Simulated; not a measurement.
WS₂ as a 1T monolayer: a relaxation of cell and atoms (r2SCAN). The starting cell comes from a relaxation with PBE.

```yaml
crystal:
  lattice:
    - [3.2118635622, 0.0, 0.0]
    - [-1.6059317811, 2.7815554384, 0.0]
    - [0.0, 0.0, 30.3448279144]
  atoms:
    - { symbol: W, position: [0.0, 0.0, 0.2965909059] }
    - { symbol: S, position: [0.3333333333, 0.6666666667, 0.348443752] }
    - { symbol: S, position: [0.6666666667, 0.3333333333, 0.2447380598] }
  periodic: [true, true, false]
kpoints:
  mp_grid: { grid: [12, 12, 1] }
hamiltonian:
  xc: r2scan
scf:
  occupations: { method: fermi_dirac, width: 0.02 }
relax:
  f_tol: 0.005
  cell: {}
```

The trajectory has 5 recorded frames, each with positions in Å and forces in eV/Å. The last, and any step after a large change of cell, is solved on a basis re-selected at its cell; pressure is positive in compression.

Step 1: energy 0.0 meV/atom from step 1, largest force component 0.333 eV/Å
```xyz
3
Lattice="3.2119 0.0000 0.0000 -1.6059 2.7816 0.0000 0.0000 0.0000 30.3448" Properties=species:S:1:pos:R:3:forces:R:3 pbc="T T F"
W     0.0000    0.0000    9.0000    0.0000    0.0000    0.0000
S     0.0000    1.8544   10.5735    0.0000    0.0000   -0.3327
S     1.6059    0.9272    7.4265    0.0000    0.0000    0.3327
```

Step 2: energy -2.8 meV/atom from step 1, largest force component 0.147 eV/Å
```xyz
3
Lattice="3.2298 0.0000 0.0000 -1.6149 2.7971 0.0000 0.0000 0.0000 30.3448" Properties=species:S:1:pos:R:3:forces:R:3 pbc="T T F"
W     0.0000    0.0000    9.0000    0.0000    0.0000    0.0000
S     0.0000    1.8647   10.5347    0.0000    0.0000    0.1474
S     1.6149    0.9324    7.4653    0.0000    0.0000   -0.1474
```

Step 3: energy -3.2 meV/atom from step 1, largest force component 0.004 eV/Å
```xyz
3
Lattice="3.2301 0.0000 0.0000 -1.6150 2.7973 0.0000 0.0000 0.0000 30.3448" Properties=species:S:1:pos:R:3:forces:R:3 pbc="T T F"
W     0.0000    0.0000    9.0000    0.0000    0.0000    0.0000
S     0.0000    1.8649   10.5433    0.0000    0.0000   -0.0038
S     1.6150    0.9324    7.4567    0.0000    0.0000    0.0038
```

Step 4: energy -3.2 meV/atom from step 1, largest force component 0.000 eV/Å
```xyz
3
Lattice="3.2319 0.0000 0.0000 -1.6159 2.7989 0.0000 0.0000 0.0000 30.3448" Properties=species:S:1:pos:R:3:forces:R:3 pbc="T T F"
W     0.0000    0.0000    9.0000    0.0000    0.0000    0.0000
S     0.0000    1.8659   10.5422    0.0000    0.0000   -0.0002
S     1.6159    0.9330    7.4578    0.0000    0.0000    0.0002
```

Step 5: energy -3.3 meV/atom from step 1, largest force component 0.000 eV/Å
```xyz
3
Lattice="3.2319 0.0000 0.0000 -1.6159 2.7989 0.0000 0.0000 0.0000 30.3448" Properties=species:S:1:pos:R:3:forces:R:3 pbc="T T F"
W     0.0000    0.0000    9.0000    0.0000    0.0000    0.0000
S     0.0000    1.8659   10.5422    0.0000    0.0000   -0.0001
S     1.6159    0.9330    7.4578    0.0000    0.0000    0.0001
```

The walk took 4 steps and changed the area by +1.3 %. The last SCF, on a fresh basis, lies 3.3 meV an atom below the first. At the end: in-plane lattice: a = 3.232 Å, b = 3.232 Å, γ = 120.0°; thickness between the outer nuclei 3.08 Å. W has 6 S at 2.42 Å; S has 3 W at 2.42 Å.

Wall time 6.2 s on 1 × NVIDIA H100 80GB HBM3 with 2 threads of AMD EPYC 7R13 Processor (Zen 3) (shared host), load about 2.9 per core; peak host memory 1.4 GiB.

All values are calculated for a non-magnetic cell, which may be hypothetical.

Where bands overlap the cell is a metal at that level, and these k meshes limit energies, forces and stress.
